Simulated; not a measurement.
Computed with DFT PBE, scalar-relativistic, plane waves, PAW. Settings: cutoff 420 eV, Γ-centred meshes spaced at most about 0.3 Å⁻¹, and about 0.25 Å⁻¹ or finer for metals (2π included), Gaussian smearing. No spin polarisation.

All energies are static (0 K, no zero-point motion).

Question: Order these relaxed structures of Mg4CdS3 by energy, lowest first, with the energy over the lowest of them.
A.

```cif
data_structure
_symmetry_space_group_name_H-M 'P-3m1'
_symmetry_Int_Tables_number 164
_cell_length_a 3.6292
_cell_length_b 3.6292
_cell_length_c 13.9112
_cell_angle_alpha 90.000
_cell_angle_beta 90.000
_cell_angle_gamma 120.000
_cell_volume 158.68
loop_
_atom_site_label
_atom_site_type_symbol
_atom_site_symmetry_multiplicity
_atom_site_Wyckoff_symbol
_atom_site_fract_x
_atom_site_fract_y
_atom_site_fract_z
_atom_site_occupancy
Mg1 Mg 2 d 0.33333 0.66667 0.60912 1
Mg2 Mg 2 d 0.66667 0.33333 0.16653 1
Cd1 Cd 1 a 0.00000 0.00000 0.00000 1
S1 S 2 d 0.66667 0.33333 0.72131 1
S2 S 1 b 0.00000 0.00000 0.50000 1
```

B.

```cif
data_structure
_symmetry_space_group_name_H-M 'Pmm2'
_symmetry_Int_Tables_number 25
_cell_length_a 3.6070
_cell_length_b 3.6099
_cell_length_c 14.2060
_cell_angle_alpha 90.000
_cell_angle_beta 90.000
_cell_angle_gamma 90.000
_cell_volume 184.97
loop_
_atom_site_label
_atom_site_type_symbol
_atom_site_symmetry_multiplicity
_atom_site_Wyckoff_symbol
_atom_site_fract_x
_atom_site_fract_y
_atom_site_fract_z
_atom_site_occupancy
Mg1 Mg 1 a 0.00000 0.00000 0.66905 1
Mg2 Mg 1 c 0.50000 0.00000 0.15545 1
Mg3 Mg 1 d 0.50000 0.50000 0.82427 1
Mg4 Mg 1 b 0.00000 0.50000 0.31730 1
Cd1 Cd 1 a 0.00000 0.00000 0.91341 1
S1 S 1 c 0.50000 0.00000 0.33777 1
S2 S 1 d 0.50000 0.50000 0.64548 1
S3 S 1 b 0.00000 0.50000 0.13727 1
```

Answer: A (0 meV/atom), B (141 meV/atom). Forms: A P-3m1; B Pmm2. Counting S atoms around Cd and Mg (those within 1.25 times the shortest such distance or 1.15 times the sum of covalent radii; the shortest distance is added where it is long for a bond; a slash parts the counts of unlike sites): A has Mg 3/6, Cd 6 from 4.4 Å; B has Mg 1/4/5, Cd 2 from 3.7 Å. Both come from invented guesses.

Weakly bound directions are ill-defined at this level, which has no dispersion term (Pmm2), and this can change margins and order among such cells. Cells relaxed within their symmetry can be saddle points. Some types were kept out of the candidates beforehand, so the set may lack a known form.
